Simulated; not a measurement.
The system is WC.

```
W C
1.0
     1.64035   -2.11804    0.00000
     1.64035    2.11804    0.00000
     0.00000    0.00000    4.30942
W C
1 1
Direct
  0.50000 0.50000 0.50000
  0.00000 0.00000 0.00000
```

The cell was built by a generator and needn't be a form met in nature.

| Property | Result |
| --- | --- |
| Program | unnamed code |
| Task | relaxation of cell and atoms |
| Functional | revPBE |
| Dispersion | D4 |
| Potentials or basis | built-in PAW |
| Cutoff | 420 eV (not typed: the program's choice for these potentials) |
| k mesh | 10 × 10 × 6 |
| Occupations | fermi-dirac, width 0.05 eV |
| Spin | no spin polarisation |

At the start: volume 14.97 Å³/atom.

Q: Where does the relaxation end?

A: It ends after 17 steps and the volume is 11.30 Å³/atom (-24.6 %); space group Cmmm (No. 65, to 0.05 Å).

Step by step:
```tsv
step	energy change (eV)	largest force (eV/Å)	volume (Å³)
1	0.0000	0.0000	29.94
2	-0.7861	0.0000	27.49
3	-1.5072	0.0000	25.58
4	-2.3328	0.0000	24.46
5	-3.0573	0.0000	23.11
6	-3.5872	0.0000	21.92
7	-3.8995	0.0000	21.30
8	-3.9481	0.0000	22.01
9	-3.9922	0.0000	22.29
10	-3.9983	0.0000	22.45
11	-3.9993	0.0000	22.46
12	-3.9993	0.0000	22.47
13	-3.9993	0.0000	22.47
14	-4.0100	0.0000	22.47
15	-4.0107	0.0000	22.56
16	-4.0107	0.0000	22.59
17	-4.0109	0.0000	22.59
```

Final structure:
```
W C
1.0
     1.47136   -2.55372    0.00000
     1.47136    2.55372    0.00000
     0.00000    0.00000    3.00614
W C
1 1
Direct
  0.50000 0.50000 0.50000
  0.00000 0.00000 0.00000
```

Caveat: the volume moved by over 15 %; the plane-wave basis is chosen anew once the cell has moved, so the energies of steps on either side of that aren't comparable; pairwise dispersion overbinds metals, which lowers pressure and volume; the PAW data sets come from PBE, with cores solved anew for the run's functional, which leaves a small shift of forces and pressure.

Cost: the revPBE+D4 cell relaxation behind this (2 atoms in its input) took 31 s on 2 threads of Arm Neoverse V1, with a peak memory of 0.3 GiB. The command was `dft run input.yaml --threads 2 --pin off --max-ram 5632MiB --backend cpu --events-out ev --progress --plain --runs-dir out`. The host was shared with other jobs. The program was a development build.
